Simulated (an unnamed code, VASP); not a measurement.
Al in VASP and in the unnamed code

File INCAR:

```
SYSTEM = Al
PREC     = Accurate       ! precision mode
ENCUT    = 600            ! plane-wave cutoff, eV
EDIFF    = 1E-6           ! SCF threshold, eV
ISMEAR   = -1             ! smearing method
SIGMA    = 0.1            ! smearing width, eV
LREAL    = .FALSE.        ! projectors in reciprocal space
LASPH    = .TRUE.         ! aspherical terms in the spheres
NELM     = 60             ! most SCF steps
ALGO     = Normal         ! electronic algorithm
ISIF     = 3              ! what is computed and relaxed
LWAVE    = .FALSE.        ! write WAVECAR
LCHARG   = .FALSE.        ! write CHGCAR
GGA      = B5             ! functional
ALDAX    = 1.0          
AGGAX    = 1.0          
AGGAC    = 1.0          
ALDAC    = 0.0          
IBRION   = 2              ! ionic algorithm
NSW      = 80             ! ionic steps
EDIFFG   = -0.01          ! ionic threshold
```

File KPOINTS:

```
regular mesh
0
G
  10 10 10
  0 0 0
```

File POSCAR:

```
Al
1.0
    0.0000000000      2.8194727963      2.8194727963
    2.8194727963      0.0000000000      2.8194727963
    2.8194727963      2.8194727963      0.0000000000
Al
2
Direct
    0.1250000000      0.1250000000      0.1250000000
    0.8750000000      0.8750000000      0.8750000000
```

Input for the unnamed code:

```yaml
crystal:
  lattice:
    - [0.0, 2.8194727963, 2.8194727963]
    - [2.8194727963, 0.0, 2.8194727963]
    - [2.8194727963, 2.8194727963, 0.0]
  atoms:
    - { symbol: Al, position: [0.125, 0.125, 0.125] }
    - { symbol: Al, position: [0.875, 0.875, 0.875] }
hamiltonian:
  xc: blyp
  pseudopotentials:
    kind: paw
    paw:
      Al: "pseudopotentials/Al.paw"
basis:
  ecutwfc: 420
  fft_grid_basis: typed
kpoints:
  mp_grid: { grid: [10, 10, 10], shift: [0, 0, 0] }
magnetization:
  spin_polarized: false
scf:
  occupations: { method: fermi_dirac, width: 0.1 }
relax:
  max_steps: 60
  f_tol: 0.01
  cell: {}
```

The cell was built by a generator and needn't be a form met in nature.

Alike in both runs: task relaxation of cell and atoms; functional BLYP; k mesh 10 × 10 × 10; occupations fermi-dirac, width 0.1 eV; no spin polarisation.

```csv
,VASP,unnamed code
version,VASP 6.6.1,unnamed code
potentials or method,"VASP PAW PBE potentials, release 64 (Al)","plane waves (420 eV) with PAW, scalar-relativistic"
plane-wave cutoff (eV),600,420
valence electrons in the cell,6,6
```

```tsv
	VASP	unnamed code	unnamed code less VASP
relaxed volume (Å³/atom)	29.20	29.19	-0.007
relaxed cell length with the largest relative difference (Å)	4.355	4.355	-0.0004
energy change over the relaxation (meV/atom)	-243	-240	+3.4
```

Caveats: the volume moved by over 15 % (VASP); the PAW data sets were made with another functional, which shifts forces and pressure a little (VASP).
